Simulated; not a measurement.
## LuP (zincblende) from LDA to hybrids

All numbers come from an electronic-structure code. Note: simulated data, non-magnetic, for a generated structure that need not be the stable one.

Structure: zincblende LuP, at its r2SCAN minimum. Lu is surrounded by 4 P at 2.66 Å; P is surrounded by 4 Lu at 2.66 Å.

Space group F-43m (No. 216). a = 6.137 Å, b = 6.137 Å, c = 6.137 Å, α = 90.00°, β = 90.00°, γ = 90.00°
```json
{"atom": "Lu", "site": "4a", "symmetry": "-43m", "x": "0.0000", "y": "0.0000", "z": "0.0000"}
{"atom": "P", "site": "4d", "symmetry": "-43m", "x": "0.2500", "y": "0.2500", "z": "0.7500"}
```

On this one geometry the levels give:

| level | k mesh | gap (eV) | kind | edges | least direct gap (eV) | rough cost |
| --- | --- | --- | --- | --- | --- | --- |
| LDA | 8×8×8 | 1.53 | direct | X | 1.53 | 4 core-seconds |
| PBE | 8×8×8 | 1.68 | direct | X | 1.68 | 6 core-seconds |
| PBE+SOC | 8×8×8 | 1.59 | direct | X | 1.59 | 21 core-seconds |
| r2SCAN | 8×8×8 | 1.98 | direct | X | 1.98 | 11 core-seconds |
| HSE06 | 6×6×6 | 2.44 | direct | X | 2.44 | 4 core-minutes |
| HSE06+SOC | 4×4×4 | 2.34 | direct | X | 2.34 | 8 core-minutes |
| DDH-PBE0 | 6×6×6 | 2.51 | direct | X | 2.51 | 5 core-minutes |
| PBE0 | 6×6×6 | 3.13 | direct | X | 3.13 | 4 core-minutes |
| r2SCAN0 | 6×6×6 | 3.31 | direct | X | 3.31 | 6 core-minutes |

PBE: smearing of 0.02 eV; the others have fixed occupations.
Wave cutoffs: 420 eV, 500 eV (r2SCAN, r2SCAN0). Set aside, since their points miss a band edge that the other levels read or their mesh is too coarse: LC-ωPBE.
Costs come from shared machines and give only the order; PBE's includes the band path.

With HSE06 the gap is 2.44 eV and direct, at X. Spin-orbit coupling changes the PBE gap by -0.09 eV, to 1.59 eV; at Γ the threefold valence level splits into a fourfold and a twofold level 0.004 eV apart, the fourfold one on top.

r2SCAN covers 40 % of the step from PBE to HSE06, while HSE06 needs about 23 times r2SCAN's cost (on a coarser mesh). All these functionals give a gap of the same kind, direct.

r2SCAN (ground state on 6×6×6): The electronic dielectric tensor ε∞ is 6.29 in all directions. Born charges, averaged over directions: Lu +2.73, P -2.73 e. PBE (ground state on 6×6×6): The electronic dielectric tensor ε∞ is 6.88 in all directions. Born charges, averaged over directions: Lu +2.72, P -2.72 e.

On the PBEsol cell (a = 6.087 Å), with PBEsol: The optical mode at Γ lies at 279 cm⁻¹ without the longitudinal term. With the long-range field the highest mode reaches 335 cm⁻¹. The program warns that the force constants, and all that is formed from them, aren't settled on this k mesh. ε∞: 7.20 in all directions. With the ions relaxed, ε⁰ is 10.4 in all directions. Born charges, averaged over directions: Lu +2.73, P -2.73 e.

Only the levels marked +SOC include spin-orbit coupling.

The meshes of the hybrids are coarse, so their gaps aren't converged to the digits shown.
